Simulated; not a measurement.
The elements of this relaxed trial crystal are hidden behind letters.

```
lattice vectors (Å)
   4.3383    0.0000    0.0000
   0.0000    4.3383    0.0000
   0.0000    0.0000    8.6704
fractional positions
X 0.7731 0.0000 0.2500
X 0.0000 0.2269 0.5000
X 0.0000 0.7731 0.0000
X 0.2269 0.0000 0.7500
Z 0.5000 0.0223 0.5000
Z 0.9777 0.5000 0.2500
Z 0.0223 0.5000 0.7500
Z 0.5000 0.9777 0.0000
```

These are results of DFT PBE, scalar-relativistic, plane waves, PAW, not measurements. The final run on the 8-atom cell used 420 eV, a Γ-centred 8×8×4 mesh, 0.01 eV smearing and no spin polarisation.

| Item | Value |
| --- | --- |
| Space group | P4_322 (No. 95) |
| Conventional cell | a = 4.338 Å, c = 8.670 Å |
| Volume per atom | 20.40 Å³ |
| Density | 4.03 g/cm³ |
| Formation energy | −0.348 eV/atom |
| Gap on the 8×8×4 mesh of the 8-atom cell | 0.30 eV |

Energies are uncorrected and count from the elements' standard states at the same level.

Problem. X is a d-block element of period 4 and Z is a p-block element of period 3. Which elements are they?

Solution. X = Cu, Z = Cl, so the formula is CuCl. Density times volume gives a mean mass of 4.03 × 20.40/1.6605 = 49.5 u per atom, and this set has 49.5 u. Among the elements that the hints allow, noble gases aside, only these give it. Cu is surrounded by 4 Cl at 2.34–2.47 Å and 2 Cu at 2.58 Å; around Cl lie 4 Cu at 2.34–2.47 Å.

Kohn–Sham gaps at this level usually fall short of measured ones. No Hubbard U is applied to the 3d shell of Cu. Symmetry constrained the relaxation, so the result can be a saddle point.

Wall time of the runs with 8 atoms in the input, where recorded: PBE single point, 50 s; PBE cell relaxation (2 runs), 4.4 to 5.5 min each. They ran on one thread of Arm Neoverse V2. Launch command: `dft run input.yaml --threads 1 --pin off --max-ram 2560MiB --backend cpu --events-out ev --progress --plain --runs-dir out`. This isn't a like-for-like benchmark. The hosts were shared, so the times are rough. The program was a development build.
